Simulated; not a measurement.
A trial structure of PbF4 was built thus: species swapped into a database cell of AuCl4 (I4_1/amd, No. 141), with Pb on the Au sites and F on the Cl sites. Lengths were set from tabulated atomic sizes, so they are only a guess.

```
Pb F
1.0
    -3.11155    3.11155    5.32425
     3.11155   -3.11155    5.32425
     3.11155    3.11155   -5.32425
Pb F
2 8
Direct
  0.00000 0.00000 0.00000
  0.75000 0.25000 0.50000
  0.51537 0.24632 0.26905
  0.97727 0.24632 0.73095
  0.99632 0.22727 0.23095
  0.77273 0.00368 0.76905
  0.23463 0.00368 0.23095
  0.99632 0.76537 0.76905
  0.75368 0.02273 0.26905
  0.75368 0.48463 0.73095
```

All numbers below come from DFT PBE, scalar-relativistic, plane waves, PAW. Cutoff 420 eV, Gaussian smearing, Γ-centred meshes. Cell and atoms relax first on a coarse mesh, the cell is then made exact in the group found at 0.06 to 0.08 Å, and last on a converged mesh; the steps can't lower the symmetry of their start. No spin polarisation.

A guess keeps its type if space group and coordination stay and the shape of the cell changes little (axis ratios within about 15 %, angles within 6°); the volume may change.

Problem. Does it keep its structure type, or change into something else?

Solution. It doesn't keep its type. The symmetry stays I4_1/amd (No. 141). The volume per atom shrinks by 30.3 %, from 20.6 to 14.4 Å³. The shortest distance goes from 1.44 Å (Pb–F) to 2.12 Å (Pb–F). The ratio c/a of the conventional cell changes by a factor of 0.55. Counting neighbours within 15 % of an atom's shortest distance, the start has F 1, Pb 4 and the end F 2, Pb 8. In detail, at the end Pb has 4 F at 2.12 Å and 4 F at 2.37 Å; F has 1 Pb at 2.12 Å, 1 Pb at 2.37 Å and 2 F at 2.52–2.58 Å.

Space group I4_1/amd:1 (No. 141). a = 6.733 Å, b = 6.733 Å, c = 6.342 Å, α = 90.00°, β = 90.00°, γ = 90.00°
```json
{"atom": "Pb", "site": "4a", "symmetry": "-4m2", "x": "0.0000", "y": "0.0000", "z": "0.0000"}
{"atom": "F", "site": "16h", "symmetry": ".m.", "x": "0.0000", "y": "0.1914", "z": "0.3133"}
```

Formation energies are uncorrected and refer to the elements' standard structures at the same level (F₂ as a molecule).

Problem. At what energy does it end?

Solution. −1.825 eV/atom. A negative formation energy is needed for stability but isn't enough: competing phases decide.

The last run used a 6×6×6 mesh for its 10-atom cell and Gaussian smearing of 0.02 eV. These runs have no spin–orbit coupling, which can matter for Pb. A later test with randomly moved atoms came back to the same energy, though modes that don't fit the test's cell weren't probed.

Of two of the runs behind this (PBE cell relaxation; inputs of 10 atoms), the shorter took 36 s of wall time and the longer 37 s, on one thread of Intel Xeon 6975P-C (Granite Rapids). Launch command: `dft run input.yaml --threads 1 --pin off --max-ram 2560MiB --backend cpu --events-out ev --progress --plain --runs-dir out`. The hosts were shared, and the program was a development build.
